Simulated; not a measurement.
**Levels of theory for AlGa3O6 (β-Ga2O3 sites, Cm)**

All numbers come from a plane-wave code. Values at 0 K without nuclear motion; no magnetic order is allowed, and the phase may be a hypothetical one.

Structure: AlGa3O6 on the sites of β-Ga2O3 (relaxed group Cm), at its r2SCAN minimum. Space group Cm (No. 8), monoclinic; a = 12.180 Å, b = 3.012 Å, c = 5.757 Å, β = 103.6° in the conventional setting, 10.26 Å³ an atom. Around Ga lie 6 O at 1.93–2.05 Å; around Ga lie 6 O at 1.92–2.09 Å; around Ga lie 4 O at 1.82–1.86 Å; around Al lie 4 O at 1.77–1.80 Å; around O lie 2 Al at 1.78 Å and 1 Ga at 1.98 Å; around O lie 3 Ga at 1.82–1.92 Å; around O lie 4 Ga at 1.86–2.05 Å; around O lie 1 Al at 1.80 Å and 3 Ga at 2.04–2.09 Å (further sites aren't listed).

Band edges at fixed r2SCAN geometry:
```tsv
level	k mesh	gap (eV)	kind	edges	least direct gap (eV)
PBE	8×8×6	2.88	indirect	M₂–D (0.20) → Γ	2.98
PBE+SOC	8×8×6	2.88	indirect	(0.448, -0.458, -1/2) → Γ	2.98
r2SCAN	8×8×6	3.56	indirect	(0.448, -0.458, -1/2) → Γ	3.67
HSE06	6×6×4	4.70	indirect	(0.448, -0.458, -1/2) → Γ	4.81
PBE0	6×6×4	5.43	indirect	(0.448, -0.458, -1/2) → Γ	5.53
```
PBE: smearing of 0.02 eV; the others have fixed occupations.
Wave cutoffs: 420 eV, 500 eV (r2SCAN).
Points off the special ones are mesh points or PBE's searched band edges, reused at the other levels.

HSE06 gives an indirect gap of 4.70 eV, from k = (0.448, -0.458, -1/2) to Γ; the least direct gap is 4.81 eV at Γ. Spin-orbit coupling changes the PBE gap by 0.00 eV, to 2.88 eV.

r2SCAN covers 37 % of the step from PBE to HSE06. Spin-orbit coupling moves the least or the direct gap by up to 0.01 eV, so it can be left out where a tenth of an eV counts. All these functionals give a gap of the same kind, indirect.

r2SCAN (ground state on 8×8×4): ε∞: a tensor with principal values 3.46, 3.55, 3.62. Born charges, averaged over directions: Ga +2.88 to +3.23, Al +2.83, O -2.13 to -1.93 e. The program notes that the ground state's band table doesn't vouch for all the bands that the response reads.

Only the levels marked +SOC include spin-orbit coupling.

Coordinates of k points refer to the reciprocal vectors of the primitive cell of the runs.

The meshes of the hybrids are coarse, so their gaps aren't converged to the digits shown.

Timing: 8 timed runs behind this (inputs of 10 atoms) needed 28 s to 6.3 min of wall time each (median 2.8 min), on 2 threads of AMD EPYC 7R13 (Zen 3), plus one NVIDIA H100 GPU for 4 of the runs. Among them: PBE band structure, 28 s on 2 threads; r2SCAN single point, 51 s on 2 threads; PBE relaxation, 2 min on 2 threads; r2SCAN relaxation, 3.2 min on 2 threads; HSE06 single point, 3.8 min on one NVIDIA H100 GPU, with 2 threads; PBE0 single point, 5.9 min on one NVIDIA H100 GPU, with 2 threads. This isn't a like-for-like benchmark. The hosts were shared, and the program was a development build.
